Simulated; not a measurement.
## Structure search for Cd₂CuB₂

The calculation used DFT PBE, scalar-relativistic, plane waves, PAW. Settings: cutoff 420 eV, Γ-centred meshes spaced at most about 0.3 Å⁻¹, and about 0.25 Å⁻¹ or finer for metals (2π included), Gaussian smearing. No spin polarisation.

The zero of energy is the elements' standard structures at the same level; no fitted shifts are applied.

These are static total energies at zero pressure. The comparison covers the computed candidates alone.

Invented guesses were relaxed alike, and ends that match in structure were merged. ΔE counts from the first row. Coordination counts B atoms around Cd and Cu (those within 1.25 times the shortest such distance or 1.15 times the sum of covalent radii; the shortest distance is added where it is long for a bond). The ends were matched against large subsets of the Crystallography Open Database and the Materials Project, so a missing match doesn't prove that a structure is unreported.

```csv
#,reached from,type and space group,atoms,Å³/atom,coordination,ΔE (meV/atom),gap on mesh (eV),in databases
1,HoAl2Si2 type (P-3m1),P-3m1 (No. 164),5,15.7,"Cd 1, Cu 6",0,0.00,no match
2,random cell,P6/mmm (No. 191),5,18.0,"Cd 6 from 3.6 Å, Cu 6",48,0.00,no match
3,random cell,P6/mmm (No. 191),5,21.0,"Cd 6 from 3.3 Å, Cu 2",451,0.00,no match
4,random cell,I4/mmm (No. 139),5,16.5,"Cd 4 from 2.7 Å, Cu 4",470,0.00,no match
```

The lowest: Space group P-3m1 (No. 164), trigonal, a = 3.465 Å, c = 7.555 Å. Cd is surrounded by 1 B at 2.47 Å; around Cu lie 6 B at 2.01 Å; around B lie 3 Cu at 2.01 Å, 3 B at 2.02 Å and 1 Cd at 2.47 Å. Its energy over the elements is +0.43 eV/atom. It can't be a ground state, since the elements alone are lower. An observed structure of this formula, if there is one, may be missing.

```
Cd Cu B
1.0
     3.46546    0.00000    0.00000
    -1.73273    3.00117    0.00000
     0.00000    0.00000    7.55536
Cd Cu B
2 1 2
Direct
  0.33333 0.66667 0.65260
  0.66667 0.33333 0.34740
  0.00000 0.00000 0.00000
  0.33333 0.66667 0.98016
  0.66667 0.33333 0.01984
```

The second: Space group P6/mmm (No. 191), hexagonal, a = 3.391 Å, c = 9.053 Å. Around Cd lie 1 Cd at 3.00 Å, 1 Cu at 3.02 Å, 6 Cd at 3.39 Å and 6 B at 3.60 Å; around Cu lie 6 B at 1.96 Å and 2 Cd at 3.02 Å; B is surrounded by 3 B at 1.96 Å, 3 Cu at 1.96 Å, 6 B at 3.39 Å and 6 Cd at 3.60 Å. Counting B atoms around Cd and Cu, the first has Cd 1, Cu 6 and the second has Cd 6 from 3.6 Å, Cu 6. The second holds B–B nets (shortest 1.96 Å); in the first the shortest B–B distance is 2.02 Å, near bonding range too. Cells relaxed within their symmetry can be saddle points.

```
CELL_PARAMETERS angstrom
3.39055 0.00000 0.00000
-1.69528 2.93631 0.00000
0.00000 0.00000 9.05310
ATOMIC_POSITIONS crystal
Cd 0.00000 0.00000 0.66594
Cd 0.00000 0.00000 0.33406
Cu 0.00000 0.00000 0.00000
B 0.33333 0.66667 0.00000
B 0.66667 0.33333 0.00000
```

Some types were kept out of the candidates beforehand, so the set may lack a known form.
